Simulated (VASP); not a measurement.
# AlFe in VASP: further runs

Runs on AlFe. Level: PBE. Tasks: work function.

Program: VASP 6.6.1. These are calculated values, not measurements. Logs are shortened: lines on timing, memory, paths and dates and some standing lists are left out, and cuts for length are marked.

**1. The slab as given**

The cell holds a slab with vacuum, 8 atoms: a = 2.868 Å, b = 4.056 Å, c = 20.084 Å, α = 90.00°, β = 90.00°, γ = 90.00°.

The cell was built by a generator and needn't be a form met in nature.

**2. Work function, PBE**

INCAR reads:

```
SYSTEM = AlFe
PREC     = Accurate       ! precision mode
ENCUT    = 520            ! plane-wave cutoff, eV
EDIFF    = 1E-6           ! SCF threshold, eV
ISMEAR   = 1              ! smearing method
SIGMA    = 0.1            ! smearing width, eV
LREAL    = .FALSE.        ! projectors in reciprocal space
LASPH    = .TRUE.         ! aspherical terms in the spheres
NELM     = 100            ! most SCF steps
ALGO     = Normal         ! electronic algorithm
ISIF     = 2              ! what is computed and relaxed
LWAVE    = .FALSE.        ! write WAVECAR
LCHARG   = .TRUE.         ! write CHGCAR
LDIPOL   = .TRUE.       
IDIPOL   = 3            
DIPOL    = 0.5 0.5 0.500
GGA      = PE             ! functional
LVHAR    = .TRUE.       
LVACPOTAV= .TRUE.       
KPAR     = 2
```

KPOINTS reads:

```
regular mesh
0
G
  13 10 1
  0 0 0
```

POSCAR reads:

```
AlFe                                    
1.0
    2.8682400000      0.0000000000      0.0000000000
    0.0000000000      4.0563038900      0.0000000000
    0.0000000000      0.0000000000     20.0844055900
  Fe              Al            
     4     4
Direct
     0.0000000000000000    0.0000000000000000    0.3515893400843482
     0.0000000000000000    0.5000000000000000    0.4487236330748413
     0.0000000000000000    0.0000000000000000    0.5512813969251557
     0.0000000000000000    0.5000000000000000    0.6484106599156517
     0.5000000000000000    0.5000000000000000    0.3457324332072172
     0.5000000000000000    0.0000000000000000    0.4511689802727832
     0.5000000000000000    0.5000000000000000    0.5488360497272136
     0.5000000000000000    0.0000000000000000    0.6542675667927829
```

Potentials or basis: VASP PAW PBE potentials, release 64 (Fe, Al).

Launch:

```console
> cat potpaw_PBE.64/Fe/POTCAR potpaw_PBE.64/Al/POTCAR > POTCAR
> mpirun -np 2 vasp_std > vasp.out
```

OUTCAR:

```text
SYSTEM = AlFe
   PREC = Accurate
   ENCUT = 520
   EDIFF = 1E-6
   ISMEAR = 1
   LREAL = .FALSE.
   LASPH = .TRUE.
   NELM = 100
   ISIF = 2
   GGA = PE

 ion  position               nearest neighbor table
   1  0.000  0.000  0.352-   6 2.46   6 2.46   5 2.49   5 2.49   5 2.49   5 2.49   2 2.81   2 2.81

   2  0.000  0.500  0.449-   7 2.47   7 2.47   6 2.48   6 2.48   6 2.48   6 2.48   5 2.52   5 2.52
                             1 2.81   1 2.81   3 2.89   3 2.89
   3  0.000  0.000  0.551-   6 2.47   6 2.47   7 2.48   7 2.48   7 2.48   7 2.48   8 2.52   8 2.52
                             4 2.81   4 2.81   2 2.89   2 2.89
   4  0.000  0.500  0.648-   7 2.46   7 2.46   8 2.49   8 2.49   8 2.49   8 2.49   3 2.81   3 2.81

   5  0.500  0.500  0.346-   1 2.49   1 2.49   1 2.49   1 2.49   2 2.52   2 2.52   6 2.93   6 2.93

   6  0.500  0.000  0.451-   1 2.46   1 2.46   3 2.47   3 2.47   2 2.48   2 2.48   2 2.48   2 2.48
                             7 2.82   7 2.82   5 2.93   5 2.93
   7  0.500  0.500  0.549-   4 2.46   4 2.46   2 2.47   2 2.47   3 2.48   3 2.48   3 2.48   3 2.48
                             6 2.82   6 2.82   8 2.93   8 2.93
   8  0.500  0.000  0.654-   4 2.49   4 2.49   4 2.49   4 2.49   3 2.52   3 2.52   7 2.93   7 2.93

  LATTYP: Found a simple orthorhombic cell.
 ALAT       =     2.8682400000
 B/A-ratio  =     1.4142135560
 C/A-ratio  =     7.0023448491

  Lattice vectors:

 A1 = (   2.8682400000,   0.0000000000,   0.0000000000)
 A2 = (   0.0000000000,   4.0563038900,   0.0000000000)
 A3 = (   0.0000000000,   0.0000000000,  20.0844055900)

Analysis of symmetry for initial positions (statically):
=====================================================================
 Subroutine PRICEL returns:
 Original cell was already a primitive cell.

 Routine SETGRP: Setting up the symmetry group for a
 simple orthorhombic supercell.

 Subroutine GETGRP returns: Found  8 space group operations
 (whereof  4 operations were pure point group operations)
 out of a pool of  8 trial point group operations.

The static configuration has the point symmetry C_2v.
 The point group associated with its full space group is D_2h.

Analysis of symmetry for dynamics (positions and initial velocities):
=====================================================================
 Subroutine PRICEL returns:
 Original cell was already a primitive cell.

 Routine SETGRP: Setting up the symmetry group for a
 simple orthorhombic supercell.

 Subroutine GETGRP returns: Found  8 space group operations
 (whereof  4 operations were pure point group operations)
 out of a pool of  8 trial point group operations.

[... 120 lines left out ...]
   ISYM   =      2    0-nonsym 1-usesym 2-fastsym
   POTIM  = 0.5000    time-step for ionic-motion
   TEBEG  =    0.0;   TEEND  =   0.0 temperature during run
   PSTRESS=    0.0 pullay stress
   NELECT =      44.0000    total number of electrons
   NUPDOWN=      -1.0000    fix difference up-down
   EMIN   =  10.00;   EMAX   =-10.00  energy-range for DOS
   EFERMI =   0.00;   METHOD = LEGACY
   ISMEAR =     1;   SIGMA  =   0.10  broadening in eV -4-tet -1-fermi 0-gaus
   EFERMI_NEDOS =   21; number of points for ismear=-14 and -15
   IALGO  =     38    algorithm
   IMIX   =      4    mixing-type and parameters
     AMIX     =   0.40;   BMIX     =  1.00
     AMIX_MAG =   1.60;   BMIX_MAG =  1.00
  volume/ion in A,a.u.               =      29.21       197.11
  Fermi-wavevector in a.u.,A,eV,Ry     =   0.938334  1.773194 11.979528  0.880470
  Thomas-Fermi vector in A             =   2.065535
   LORBIT       =      0    0 simple, 1 ext, 2 COOP (PROOUT), +10 PAW based schemes
   GGA     = PE    functional components
   LHFCALC =     F    Hartree Fock is set to
   AEXX    =    0.0000 exact exchange contribution
   IVDW    =     0    specifies the selected vdW correction
   LEPSILON=     F    determine dielectric tensor
   LRPA    =     F    only Hartree local field effects (RPA)
 non-spin polarized calculation
 Methfessel and Paxton  Order N= 1 SIGMA  =   0.10
  energy-cutoff  :      520.00
  volume of cell :      233.67
 maximum number of plane-waves:      6335
 NGX is ok and might be reduce to    24
   NGX = 11   NGY = 15   NGZ = 75

 number of electron      43.9999975 magnetization

 dipolmoment           0.000000      0.000000     -0.000685 electrons x Angstroem

 Free energy of the ion-electron system (eV)
  ---------------------------------------------------
  ext. energy  EPLUGINS =         0.00000000
  ---------------------------------------------------
  free energy    TOTEN  =       -47.04937631 eV

  energy without entropy =      -47.04447222  energy(sigma->0) =      -47.04774161

 E-fermi :   0.5584     XC(G=0):  -5.9480

 val. band max:        0.5447683823   @ k =   0.0000   0.1000   0.0000
 cond. band min:       0.5590116894   @ k =   0.2308   0.3000   0.0000
 fundamental gap:      0.0142433071
 Fermi energy:         0.5584246033

 k-point     1 :       0.0000    0.0000    0.0000
  band No.  band energies     occupation
      1      -9.3233      2.00000
      2      -7.9560      2.00000
      3      -6.1525      2.00000
      4      -4.4932      2.00000
      5      -2.1867      2.00000
      6      -1.9279      2.00000
[... 709 lines left out ...]
     26       1.1294     -0.00000
     27       2.2361     -0.00000

 [... further k-points ...]
[... 5 lines left out ...]
  --------------------------------------------------------------------------------------
  -------------------------------------------------------------------------------------
  Total       -4.1910215     -3.3047211      0.0510099      0.0000000      0.0000000      0.0000000
  in kB      -28.7359472    -22.6589845      0.3497520      0.0000000      0.0000000      0.0000000
  external PRESSURE =     -17.0150599 kB  Pullay stress =       0.0000000 kB

 VOLUME and BASIS-vectors are now :
 -----------------------------------------------------------------------------
  energy-cutoff  :      520.00
  volume of cell :      233.67
      direct lattice vectors                 reciprocal lattice vectors
     2.868240000  0.000000000  0.000000000     0.348645859  0.000000000  0.000000000
     0.000000000  4.056303890  0.000000000     0.000000000  0.246529853  0.000000000
     0.000000000  0.000000000 20.084405590     0.000000000  0.000000000  0.049789873

 POSITION                                       TOTAL-FORCE (eV/Angst)
 -----------------------------------------------------------------------------------
      0.00000      0.00000      7.06146         0.000000      0.000000     -0.005251
      0.00000      2.02815      9.01235         0.000000      0.000000     -0.001830
      0.00000      0.00000     11.07216         0.000000      0.000000      0.001830
      0.00000      2.02815     13.02294         0.000000      0.000000      0.005251
      1.43412      2.02815      6.94383         0.000000      0.000000     -0.003874
      1.43412      0.00000      9.06146         0.000000      0.000000      0.001674
      1.43412      2.02815     11.02305         0.000000      0.000000     -0.001674
      1.43412      0.00000     13.14058         0.000000      0.000000      0.003874
 -----------------------------------------------------------------------------------
    total drift:                                0.000000      0.000000     -0.057748

  FREE ENERGIE OF THE ION-ELECTRON SYSTEM (eV)
  ---------------------------------------------------
  free  energy   TOTEN  =       -47.0493763088 eV

  energy  without entropy=      -47.0444722213  energy(sigma->0) =      -47.04774161

 vacuum level on the upper side and lower side of the slab         5.237         5.248
```

OSZICAR:

```text
N       E                     dE             d eps       ncg     rms          rms(c)
DAV:   1     0.331722921819E+03    0.33172E+03   -0.16841E+04  2268   0.143E+03
DAV:   2    -0.257285542912E+02   -0.35745E+03   -0.34787E+03  2282   0.371E+02
DAV:   3    -0.538988856954E+02   -0.28170E+02   -0.26102E+02  2864   0.127E+02
[... 21 lines left out ...]
DAV:  25    -0.470493446456E+02   -0.71527E-04   -0.47004E-05  3165   0.701E-02    0.528E-03
DAV:  26    -0.470493649367E+02   -0.20291E-04   -0.17361E-06  1624   0.137E-02    0.345E-03
DAV:  27    -0.470493715436E+02   -0.66070E-05   -0.95966E-07  1304   0.107E-02    0.477E-03
DAV:  28    -0.470493757185E+02   -0.41749E-05   -0.63213E-07  1392   0.948E-03    0.183E-03
DAV:  29    -0.470493763088E+02   -0.59033E-06   -0.17313E-07  1260   0.339E-03
   1 F= -.47049376E+02 E0= -.47047742E+02  d E =-.490409E-02
```

Wall time 3.2 min (2 MPI ranks of AMD EPYC 9R45 (Zen 5), shared host); peak memory 0.43 GiB.

Results:

```
Free energy                     : -47.0494 eV
Largest force                   : 0.005 eV/Å
Band gap on the k mesh          : none (metal or under the smearing width)
Work function of the upper face : 4.68 eV
Work function of the lower face : 4.69 eV
```

Forces on the atoms (eV/Å):
```
Fe   0.000  0.000 -0.005
Fe   0.000  0.000 -0.002
Fe   0.000  0.000  0.002
Fe   0.000  0.000  0.005
Al   0.000  0.000 -0.004
Al   0.000  0.000  0.002
Al   0.000  0.000 -0.002
Al   0.000  0.000  0.004
```

Levels at points of the mesh, in eV from the Fermi level:
```
           k point  band 18  band 19  band 20  band 21  band 22  band 23  band 24  band 25  band 26  band 27
(0.00, 0.00, 0.00)    -0.36    -0.34    -0.09    -0.07    -0.04    -0.03     0.02     0.09     0.11     1.55
(0.00, 0.50, 0.00)    -0.73    -0.45    -0.45     0.01     0.01     0.21     0.21     0.22     0.22     1.65
```

Spin polarisation is off, so any magnetic state and its effect on volume and gap are missing.

**3. Work function, PBE**

INCAR: that of step 2 with these lines changed.

```diff
@@ -4,4 +4,4 @@
 EDIFF    = 1E-6           ! SCF threshold, eV
-ISMEAR   = 1              ! smearing method
-SIGMA    = 0.1            ! smearing width, eV
+ISMEAR   = 0              ! smearing method
+SIGMA    = 0.6            ! smearing width, eV
 LREAL    = .FALSE.        ! projectors in reciprocal space
```

KPOINTS is that of step 2.

POSCAR is that of step 2.

Potentials or basis: VASP PAW PBE potentials, release 64 (Fe, Al).

Launch:

```console
> cat potpaw_PBE.64/Fe/POTCAR potpaw_PBE.64/Al/POTCAR > POTCAR
> mpirun -np 2 vasp_std > vasp.out
```

OUTCAR:

```text
SYSTEM = AlFe
   PREC = Accurate
   ENCUT = 520
   EDIFF = 1E-6
   ISMEAR = 0
   LREAL = .FALSE.
   LASPH = .TRUE.
   NELM = 100
   ISIF = 2
   GGA = PE

 ion  position               nearest neighbor table
   1  0.000  0.000  0.352-   6 2.46   6 2.46   5 2.49   5 2.49   5 2.49   5 2.49   2 2.81   2 2.81

   2  0.000  0.500  0.449-   7 2.47   7 2.47   6 2.48   6 2.48   6 2.48   6 2.48   5 2.52   5 2.52
                             1 2.81   1 2.81   3 2.89   3 2.89
   3  0.000  0.000  0.551-   6 2.47   6 2.47   7 2.48   7 2.48   7 2.48   7 2.48   8 2.52   8 2.52
[... 949 lines left out ...]
  Total       -3.1570122     -1.6598281      1.0217201      0.0000000      0.0000000      0.0000000
  in kB      -21.6462112    -11.3806939      7.0054743      0.0000000      0.0000000      0.0000000
  external PRESSURE =      -8.6738102 kB  Pullay stress =       0.0000000 kB

 VOLUME and BASIS-vectors are now :
 -----------------------------------------------------------------------------
  energy-cutoff  :      520.00
  volume of cell :      233.67
      direct lattice vectors                 reciprocal lattice vectors
     2.868240000  0.000000000  0.000000000     0.348645859  0.000000000  0.000000000
     0.000000000  4.056303890  0.000000000     0.000000000  0.246529853  0.000000000
     0.000000000  0.000000000 20.084405590     0.000000000  0.000000000  0.049789873

 POSITION                                       TOTAL-FORCE (eV/Angst)
 -----------------------------------------------------------------------------------
      0.00000      0.00000      7.06146         0.000000      0.000000      0.068976
      0.00000      2.02815      9.01235         0.000000      0.000000     -0.110124
      0.00000      0.00000     11.07216         0.000000      0.000000      0.110124
      0.00000      2.02815     13.02294         0.000000      0.000000     -0.068976
      1.43412      2.02815      6.94383         0.000000      0.000000     -0.175854
      1.43412      0.00000      9.06146         0.000000      0.000000     -0.061629
      1.43412      2.02815     11.02305         0.000000      0.000000      0.061629
      1.43412      0.00000     13.14058         0.000000      0.000000      0.175854
 -----------------------------------------------------------------------------------
    total drift:                                0.000000      0.000000     -0.057790

  FREE ENERGIE OF THE ION-ELECTRON SYSTEM (eV)
  ---------------------------------------------------
  free  energy   TOTEN  =       -48.1757745663 eV

  energy  without entropy=      -46.1466191111  energy(sigma->0) =      -47.16119684

 vacuum level on the upper side and lower side of the slab         5.326         5.337
```

OSZICAR:

```text
N       E                     dE             d eps       ncg     rms          rms(c)
DAV:   1     0.331158323603E+03    0.33116E+03   -0.16841E+04  2268   0.143E+03
DAV:   2    -0.262523337254E+02   -0.35741E+03   -0.34759E+03  2282   0.371E+02
DAV:   3    -0.545945423972E+02   -0.28342E+02   -0.26263E+02  2864   0.127E+02
[... 20 lines left out ...]
DAV:  24    -0.481757648429E+02   -0.35979E-04   -0.94627E-06  2937   0.299E-02    0.253E-03
DAV:  25    -0.481757710144E+02   -0.61716E-05   -0.55267E-07  1379   0.768E-03    0.174E-03
DAV:  26    -0.481757732093E+02   -0.21949E-05   -0.31053E-07  1296   0.424E-03    0.656E-04
DAV:  27    -0.481757744276E+02   -0.12183E-05   -0.21828E-07  1290   0.252E-03    0.786E-04
DAV:  28    -0.481757745663E+02   -0.13868E-06   -0.10238E-07  1272   0.216E-03
   1 F= -.48175775E+02 E0= -.47161197E+02  d E =-.202916E+01
```

It took 2.8 min on 2 MPI ranks of AMD EPYC 9R45 (Zen 5), shared host; peak memory 0.43 GiB.

Results:

- Free energy: -48.1758 eV
- Largest force: 0.176 eV/Å
- Band gap on the k mesh: none (metal or under the smearing width)
- Work function of the upper face: 4.78 eV
- Work function of the lower face: 4.79 eV

Forces in eV/Å, atoms in the order of the input:
```
Fe   0.000  0.000  0.069
Fe   0.000  0.000 -0.110
Fe   0.000  0.000  0.110
Fe   0.000  0.000 -0.069
Al   0.000  0.000 -0.176
Al   0.000  0.000 -0.062
Al   0.000  0.000  0.062
Al   0.000  0.000  0.176
```

Levels at points of the mesh, in eV from the Fermi level:
```csv
k point,band 19,band 20,band 21,band 22,band 23,band 24,band 25,band 26,band 27
"(0.00, 0.00, 0.00)",-0.46,-0.18,-0.17,-0.15,-0.12,-0.09,-0.03,0.01,1.45
"(0.00, 0.50, 0.00)",-0.56,-0.56,-0.10,-0.10,0.11,0.11,0.17,0.18,1.54
```

Spin polarisation is off, so any magnetic state and its effect on volume and gap are missing.
